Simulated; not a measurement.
**Notes on a calculation: NiAs-type LaSb**

The computed numbers are results of PBE, scalar-relativistic (no spin polarisation) in a plane-wave PAW code at 420 eV, 8×8×4 k-mesh, Gaussian smearing of 0.05 eV; PAW files: the program's generated set soft_2.

The start was a prototype's sites filled with these elements. The Crystallography Open Database lists the compound in space group Fm-3m (rock salt), so this is a trial structure.

The first cell:

```
La Sb
1.0
     4.79279    0.00000    0.00000
    -2.39639    4.15068    0.00000
     0.00000    0.00000    6.67998
La Sb
2 2
Direct
  0.00000 0.00000 0.00000
  0.00000 0.00000 0.50000
  0.33333 0.66667 0.25000
  0.66667 0.33333 0.75000
```

The runs in order:

| run | level | k-mesh | kind | V (Å³/atom) | P (GPa) | E − E(final) (meV/atom) | gap on the mesh (eV) |
| --- | --- | --- | --- | --- | --- | --- | --- |
| 1 | PBE | 8×8×6 | cell and atoms relaxed | 36.38 | 0.0 | 0.1 | metal |
| 2 | PBE | 8×8×4 | cell and atoms relaxed | 36.38 | 0.0 | 0.0 | metal |

Cell and atoms are those of this level's equilibrium.

The final structure (symmetry read at 0.01 Å). The structure is hexagonal, space group P6_3/mmc (No. 194). The conventional cell has a = 4.572 Å, b = 4.572 Å, c = 8.037 Å, α = 90.00°, β = 90.00°, γ = 120.00°. La (site symmetry -3m) is surrounded by 6 Sb at 3.32 Å. Sb (site symmetry -6m2) has 6 La at 3.32 Å as nearest neighbours. (Neighbours are counted to 15 % beyond the shortest distance.)

```
atom  site  symmetry       x       y       z
  La    2a      -3m.  0.0000  0.0000  0.0000
  Sb    2c      -6m2  0.3333  0.6667  0.2500
```

- At the final geometry the gap, band path included, is zero (metallic).
- The equation of state gives B0 = 49 GPa and B0′ = 4.1.
- Against the elements' standard states, run alike and uncorrected, the formation energy is -1.13 eV/atom.
- The runs in the table took roughly 2.8 core-minutes.

**Reading the result.**

Formal charges La³⁺, Sb³⁻ balance and leave closed shells on every ion, yet the run finds no gap: the anions' valence bands overlap the cations' empty bands by 0.3 eV on the mesh. Semilocal functionals make gaps too small, by up to about 1 eV in such compounds, so the real crystal may have a narrow gap or be a semimetal.

Bader charges against formal ones: La +1.49 (+3), Sb −1.49 (−3). The cations give up 50 % of the formal charge; Bader charges stay under formal ones because the anions' density reaches into the cations' basins, the more so the higher the formal charge and the softer the anion.

Spin–orbit coupling, which matters for such heavy elements, is left out.
